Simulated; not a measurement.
Ge started on a N site in zincblende BN, 64 atoms, charge +1

These are results of DFT, PBEsol, PAW, plane waves, not measurements.

Command:

```sh
dft run in.yaml --threads 8 --pin off --max-ram 118750MiB --runs-dir r --events-out ev --progress --plain --backend cuda --devices 0, --max-vram 170GiB
```

The input less its lattice and atoms:

```yaml
crystal:
  symmetry: { detect: false }
kpoints:
  mp_grid: { grid: [1, 1, 1], shift: [0.25, 0.25, 0.25] }
hamiltonian:
  xc: pbesol
total_charge: 1
scf:
  occupations: { method: fermi_dirac, width: 0.01 }
relax:
  f_tol: 0.03
  max_steps: 80
  escape_saddle: false
  adjacent_minimum: "off"
output:
  forces: true
  eigenvalues: true
  populations: true
  charged_corrections: { epsilon: 7.1 }
```

Start:

```xyz
64
Lattice="7.2116 0.0000 0.0000 0.0000 7.2116 0.0000 0.0000 0.0000 7.2116" Properties=species:S:1:pos:R:3 pbc="T T T"
B     0.0220    7.1619    0.0088
B     0.0208    7.2011    3.6340
B     7.2100    3.6091    0.0023
B     7.2090    3.5760    3.6360
B     3.5689    7.2053    0.0074
B     3.5932    0.0158    3.6121
B     3.6105    3.6129    7.1979
B     3.5906    3.6173    3.6079
B     1.8018    1.7855    0.0105
B     1.7998    1.7923    3.6053
B     1.8317    5.3765    0.0202
B     1.7955    5.4205    3.6347
B     5.3897    1.7878    0.0175
B     5.4000    1.7791    3.6235
B     5.3739    5.3863    7.1637
B     5.4363    5.3986    3.6022
B     1.8242    7.2012    1.8034
B     1.8089    7.1971    5.3984
B     1.8190    3.5936    1.8182
B     1.8105    3.6126    5.4148
B     5.4206    7.2004    1.8139
B     5.4293    0.0059    5.3995
B     5.3547    3.6035    1.8230
B     5.4070    3.6006    5.3904
B     7.2091    1.7872    1.8110
B     0.0293    1.8312    5.4321
B     7.1747    5.4182    1.8070
B     7.2044    5.3794    5.4092
B     3.6163    1.7726    1.8046
B     3.5984    1.7811    5.3953
B     3.5946    5.4109    1.7717
B     3.5960    5.4195    5.3913
N     0.8999    0.8986    0.9015
N     0.9392    0.9012    4.5177
N     0.9032    4.4691    0.9214
N     0.8890    4.5036    4.5338
N     4.5146    0.8813    0.8629
N     4.5017    0.8817    4.4977
N     4.4961    4.5326    0.9049
N     2.7163    2.7286    0.9120
N     2.7230    2.7191    4.5177
N     2.6974    6.3022    0.8891
N     2.7165    6.2979    4.4859
N     6.3095    2.7238    0.8958
N     6.3130    2.6929    4.5156
N     6.3095    6.3283    0.8934
N     6.3200    6.3187    4.4496
N     2.6834    0.9342    2.6737
N     2.6961    0.8762    6.3095
N     2.6879    4.4851    2.7313
N     2.6903    4.4835    6.2797
N     6.2984    0.9064    2.7004
N     6.3100    0.9280    6.3059
N     6.2847    4.4921    2.6969
N     6.2883    4.4803    6.2706
N     0.8973    2.7231    2.7186
N     0.8613    2.6757    6.3540
N     0.9171    6.3206    2.7292
N     0.9209    6.3218    6.2823
N     4.5093    2.6922    2.6947
N     4.4834    2.7256    6.3023
N     4.4893    6.3194    2.7104
N     4.5095    6.3072    6.2850
Ge    4.4965    4.5182    4.4908
```

Steps:

```json
{"step": "start", "energy less the first (eV)": "0.000", "largest force component (eV/Å)": "10.588"}
{"step": "1", "energy less the first (eV)": "-7.876", "largest force component (eV/Å)": "5.032"}
{"step": "2", "energy less the first (eV)": "-9.755", "largest force component (eV/Å)": "3.034"}
{"step": "3", "energy less the first (eV)": "-10.499", "largest force component (eV/Å)": "0.861"}
{"step": "4", "energy less the first (eV)": "-10.557", "largest force component (eV/Å)": "0.381"}
{"step": "5", "energy less the first (eV)": "-10.566", "largest force component (eV/Å)": "0.144"}
{"step": "6", "energy less the first (eV)": "-10.568", "largest force component (eV/Å)": "0.051"}
{"step": "7", "energy less the first (eV)": "-10.568", "largest force component (eV/Å)": "0.023"}
```

A structure on the way, about -9.76 eV from the start:

```xyz
64
Lattice="7.2116 0.0000 0.0000 0.0000 7.2116 0.0000 0.0000 0.0000 7.2116" Properties=species:S:1:pos:R:3 pbc="T T T"
B     0.0015    7.2096    0.0070
B     0.0305    0.0237    3.6140
B     0.0278    3.6013    0.0317
B     0.0332    3.5932    3.5971
B     3.6052    0.0300    0.0306
B     3.5963    0.0149    3.6159
B     3.5930    3.6108    0.0182
B     3.4318    3.4008    3.4089
B     1.7965    1.7959    7.2105
B     1.7618    1.7586    3.5875
B     1.7868    5.4175    0.0196
B     1.7858    5.3917    3.5824
B     5.4284    1.7897    0.0117
B     5.3864    1.7853    3.5767
B     5.4087    5.4208    0.0200
B     5.6279    5.5464    3.5638
B     1.7984    7.2066    1.8011
B     1.7836    0.0192    5.4247
B     1.7649    3.5834    1.7629
B     1.7865    3.5828    5.3958
B     5.4271    0.0018    1.8027
B     5.4132    0.0179    5.4245
B     5.3875    3.5756    1.7900
B     5.6244    3.5545    5.5485
B     7.2046    1.7944    1.7995
B     0.0224    1.7849    5.4229
B     0.0208    5.4108    1.7873
B     0.0375    5.4199    5.4229
B     3.5872    1.7606    1.7612
B     3.5724    1.7823    5.3785
B     3.5764    5.3745    1.7848
B     3.5431    5.5939    5.5930
N     0.8983    0.8981    0.9027
N     0.8978    0.8971    4.5089
N     0.8970    4.5057    0.8987
N     0.9088    4.5052    4.5090
N     4.5038    0.8964    0.8995
N     4.5060    0.8984    4.5079
N     4.5052    4.5049    0.9012
N     2.6969    2.6911    0.8894
N     2.6170    2.6147    4.4774
N     2.7064    6.3132    0.9035
N     2.6902    6.3291    4.5240
N     6.3111    2.7042    0.8998
N     6.3211    2.7094    4.5017
N     6.3146    6.3084    0.9123
N     6.3665    6.3538    4.5416
N     2.6987    0.8857    2.6953
N     2.7047    0.9015    6.3182
N     2.6215    4.4784    2.6184
N     2.6909    4.5203    6.3289
N     6.3128    0.8939    2.7099
N     6.3156    0.9059    6.3160
N     6.3238    4.5012    2.7111
N     6.3588    4.5409    6.3516
N     0.8928    2.6876    2.6931
N     0.8990    2.7022    6.3154
N     0.9002    6.3126    2.7050
N     0.9101    6.3175    6.3252
N     4.4907    2.6056    2.6085
N     4.5011    2.7516    6.2669
N     4.5023    6.2670    2.7510
N     4.5312    6.3757    6.3786
Ge    4.3305    4.4340    4.4236
```

End:

```
B N Ge
1.0
     7.21159    0.00000    0.00000
     0.00000    7.21159    0.00000
     0.00000    0.00000    7.21159
B N Ge
32 31 1
Direct
  0.99979 0.99993 0.00051
  0.00356 0.00280 0.49942
  0.00361 0.49884 0.00339
  0.00471 0.49788 0.49807
  0.49900 0.00277 0.00329
  0.49720 0.00005 0.50256
  0.49705 0.50220 0.00071
  0.47673 0.47495 0.47570
  0.24996 0.24942 0.99964
  0.24593 0.24505 0.49866
  0.24560 0.75024 0.00416
  0.24801 0.74967 0.49923
  0.75276 0.24749 0.00156
  0.74809 0.24716 0.49762
  0.74825 0.75131 0.00191
  0.78598 0.76786 0.48093
  0.24997 0.99910 0.24998
  0.24572 0.00348 0.75089
  0.24591 0.49814 0.24553
  0.24805 0.49880 0.75020
  0.75261 0.00078 0.24826
  0.74836 0.00119 0.75165
  0.74833 0.49727 0.24775
  0.78582 0.47968 0.76980
  0.99990 0.24855 0.24915
  0.00388 0.24556 0.75053
  0.00397 0.74979 0.24599
  0.00445 0.75092 0.75118
  0.49896 0.24572 0.24623
  0.49692 0.24841 0.74677
  0.49699 0.74644 0.24898
  0.47761 0.77265 0.77423
  0.12470 0.12455 0.12505
  0.12331 0.12473 0.62472
  0.12332 0.62425 0.12505
  0.12576 0.62460 0.62511
  0.62418 0.12454 0.12493
  0.62463 0.12452 0.62502
  0.62464 0.62454 0.12512
  0.37470 0.37370 0.12315
  0.36584 0.36622 0.62278
  0.37456 0.87531 0.12699
  0.36571 0.88301 0.62728
  0.87492 0.37427 0.12431
  0.88155 0.37029 0.62359
  0.87497 0.87473 0.12569
  0.88187 0.87933 0.62631
  0.37471 0.12264 0.37425
  0.37460 0.12648 0.87579
  0.36589 0.62227 0.36678
  0.36538 0.62680 0.88399
  0.87492 0.12389 0.37481
  0.87490 0.12523 0.87519
  0.88249 0.62321 0.36994
  0.88132 0.62592 0.87947
  0.12437 0.37246 0.37302
  0.12476 0.37394 0.87563
  0.12489 0.87516 0.37441
  0.12407 0.87660 0.87714
  0.62328 0.36577 0.36628
  0.62387 0.37971 0.86981
  0.62395 0.86969 0.37974
  0.62363 0.88317 0.88380
  0.61254 0.62511 0.62397
```

The calculation finished and met its thresholds.

Time: 4.3 s of wall time on one NVIDIA GB200 with 8 processor threads, on a host shared with other runs; peak host memory 1.6 GiB.

Q: How much energy did the relaxation gain, and which atom moved most?

A: 10.57 eV in 7 steps, from a start with small random displacements; atom 24 (B) moved 0.34 Å, the median atom 0.04 Å (drift of the whole cell removed).

The one k point has no symmetry partners, which can distort the end along one axis.
